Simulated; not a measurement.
An input:

```yaml
crystal:
  lattice:
    - [4.7481222945, 0.0, 0.0]
    - [-2.3740611473, 4.1119945273, 0.0]
    - [0.0, 0.0, 3.0484022165]
  atoms:
    - { symbol: Ga, position: [0.0, 0.0, 0.0] }
    - { symbol: Ga, position: [0.3333333333, 0.6666666667, 0.5] }
    - { symbol: Ga, position: [0.6666666667, 0.3333333333, 0.5] }
hamiltonian:
  xc: revpbe
  pseudopotentials:
    kind: paw
    paw:
      Ga: "pseudopotentials/Ga.paw"
basis:
  ecutwfc: 420
  fft_grid_basis: typed
kpoints:
  mp_grid: { grid: [9, 9, 12], shift: [0, 0, 0] }
magnetization:
  spin_polarized: false
scf:
  occupations: { method: fermi_dirac, width: 0.1 }
  lower_state_search: "off"
output:
  stress: true
```

Output

```
Engine: dft, aarch64-unknown-linux-gnu
Pseudopotentials: kind: paw
Pseudopotential: Ga, paw, valence charge 13, recommended cutoff 420 eV (normal) 
Functional definition: revPBE
  parameter kappa = 1.245
  parameter beta = 0.06672455060314922
  exchange = pbe_x(kappa = kappa, mu = beta*pi^2/3)
  correlation = pbe_c(beta = beta)
Crystal: 3 atoms, lattice volume = 59.518 Å³
Basis set: ecut = 420 eV, 1145 PW (Γ)
Bands: 24, of which v1, the nominal top of the filled ones, is band 20 counted from 1 (19 counted from 0)
Symmetry: 24 space group operations
Space group: P6/mmm (ITA 191), of the structure as read, at distance tolerance 3.9e-5 Å
k-points: 84 of 972
Non-local potential: Ga, projectors of the file, l = 0: 2, l = 1: 2, l = 2: 3, l = 3: 1
PAW form: soft (Blöchl's): semilocal exchange-correlation on the pseudo side does not see the compensation charge
PAW frozen core: Ga, regenerated for the run's functional, and the local potential with it (the file was generated under x = pbe(κ = 0.804, μ = 0.2195149727645171), c = pbe(β = 0.06672455060314922))
PAW one-centre angular grid: Ga, 590 points (default); XC on 64 Gauss nodes
Initial density: superposition of atomic densities (neutral atoms: chi_scale 0, normalization atom), corrected by the library's trained network
Initial wavefunctions: pseudopotential atomic-orbital guess
Functional: x = revpbe(κ = 1.245, μ = 0.2195149727645171), c = pbe(β = 0.06672455060314922)
SCF iter   1: F=—  HF=-11360.875885 eV  |F-HF|=—  |Δ(HF+E_count)|=         —  Δρ=3.83e-3  dr2=2.93e-3  ethr=1.77e-3  ⟨swp⟩=5.2  Hψ=7791  notcnv=0
SCF iter   2: F=—  HF=-11360.874380 eV  |F-HF|=—  |Δ(HF+E_count)|=   1.51e-3  Δρ=1.58e-3  dr2=8.27e-4  ethr=7.51e-6  ⟨swp⟩=2.0  Hψ=4158  notcnv=0
SCF iter   3: F=—  HF=-11360.874361 eV  |F-HF|=—  |Δ(HF+E_count)|=   1.82e-5  Δρ=8.80e-4  dr2=1.72e-4  ethr=2.12e-6  ⟨swp⟩=2.1  Hψ=3591  notcnv=0
SCF iter   4: F=—  HF=-11360.874372 eV  |F-HF|=—  |Δ(HF+E_count)|=   1.05e-5  Δρ=1.44e-4  dr2=2.33e-5  ethr=4.41e-7  ⟨swp⟩=2.0  Hψ=3620  notcnv=0
SCF iter   5: F=—  HF=-11360.874364 eV  |F-HF|=—  |Δ(HF+E_count)|=   7.41e-6  Δρ=3.70e-5  dr2=4.21e-7  ethr=5.98e-8  ⟨swp⟩=2.0  Hψ=3447  notcnv=0
SCF iter   6: F=-11360.874365 eV  HF=-11360.874365 eV  |F-HF|=5.50e-8  |Δ(HF+E_count)|=   3.93e-7  Δρ=1.41e-5  dr2=3.40e-8  ethr=2.56e-10  ⟨swp⟩=4.1  Hψ=7369  notcnv=0
SCF 1 converged in 6 iterations: F = -11360.874365 eV  dr2 = 3.40e-8
SCF converged after 6 iterations
Free energy (F): -11360.874365 eV
Harris-Foulkes:  -11360.874365 eV  (|F-HF|=5.50e-8)
Internal energy: -11360.822189 eV  (E = F + TS)
E sigma→0 (E₀):  -11360.848277 eV
Entropy (-TS):   -0.052175 eV (-17.392 meV/atom)
Fermi energy:    9.136736 eV
--- Per-component energies (eV) ---
  E_band       = -125.830340
  E_kinetic    = 342.051562
  E_local      = -5469.555781  (includes V_loc(G=0)·N_el)
  E_nonlocal   = 1266.000997
  E_hartree    = 2561.265454
  E_xc         = -207.496801
  E_vxc        = -172.871553  (∫ρ·V_xc dr)
  E_paw        = -5968.032457  (= ΣΔE_a)
  E_vpaw       = -1213.989661  (= ΣTr[D̂ρ^β])
  E_aug_tail   = -0.000314  (compensation charges beyond the density's cutoff)
  E_ewald      = -3884.786743
  E_core_change = -0.268107  (= ΣΔE_core)
  E_smearing   = -0.052175  (= −TS)
  E_closure    = 0.000000  (closes the sum)
  Σ components = -11360.874365   (vs F -11360.874365, Δ=0.00e0)
--- Stress (GPa, compression-positive) ---
        0.319171       0.000000       0.000000
       -0.000000       0.319171       0.000000
        0.000000       0.000000      -0.185626
  P = ⅓ Tr σ = 0.1509 GPa (1.509 kbar)
```

Run time: the revPBE equation of state behind this (3 atoms in its input) took 3 s of wall time on 2 threads (processor not recorded). The program was a development build.
